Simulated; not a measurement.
Computed with DFT PBE, scalar-relativistic, plane waves, PAW, and for the lanthanide a 4f-in-core norm-conserving potential. All cells share a 630 eV cutoff and Γ-centred k meshes spaced about 0.3 Å⁻¹ or finer (0.25 for metals, 2π included). No spin polarisation.

Temperature and zero-point effects are left out.

Two relaxed structures of DyAs₄Os:

A.

Space group Cmmm (No. 65). a = 5.463 Å, b = 6.708 Å, c = 6.958 Å, α = 90.00°, β = 90.00°, γ = 90.00°
```
atom  site  symmetry       x       y       z
  Dy    2a       mmm  0.0000  0.0000  0.0000
  As    8m       ..2  0.2500  0.2500  0.2917
  Os    2d       mmm  0.0000  0.0000  0.5000
```

B.

Space group I4/mmm (No. 139). a = 4.742 Å, b = 4.742 Å, c = 10.959 Å, α = 90.00°, β = 90.00°, γ = 90.00°
| atom | site | symmetry | x | y | z |
| --- | --- | --- | --- | --- | --- |
| Dy | 2b | 4/mmm | 0.5000 | 0.5000 | 0.0000 |
| As | 8g | 2mm. | 0.0000 | 0.5000 | 0.3652 |
| Os | 2a | 4/mmm | 0.0000 | 0.0000 | 0.0000 |

Problem. Which is lower in energy, and by how much?

Solution. A is lower, by 113 meV/atom. A has space group Cmmm (No. 65), 21.2 Å³/atom and no gap on its mesh; B has space group I4/mmm (No. 139), 20.5 Å³/atom and no gap. Counting As atoms around Dy and Os (those within 1.25 times the shortest such distance or 1.15 times the sum of covalent radii), A and B both have Dy 8, Os 8. B holds As–As pairs (shortest 2.53 Å); in A the shortest As–As distance is 2.73 Å, near bonding range too. The lower one is the more open, so pressure narrows the difference. Both come from trial cells of a structure search, whose lowest cell (P4/mmm, 21.1 Å³/atom) lies 102 meV/atom below the lower of the two.

These runs have no spin–orbit coupling, which can matter for Os. Trial moments fell under 0.15 μB along the way in Cmmm and I4/mmm; another start might hold them. Cells relaxed within their symmetry can be saddle points. Some candidate types were left out of the draw beforehand, so a known form may be missing.

The lanthanide is trivalent by construction, without f bands, f moments or other valences.

Wall time of the runs with 6 atoms in the input, where recorded: PBE single point (2 runs), 45 to 55 s each; PBE cell relaxation (3 runs), 2.2 to 6 min each. They ran on one thread of Arm Neoverse V2. Launch command: `dft run input.yaml --threads 1 --pin off --max-ram 2816MiB --backend cpu --events-out ev --progress --plain --runs-dir out`. This isn't a like-for-like benchmark. The hosts were shared with other jobs. The program was a development build.
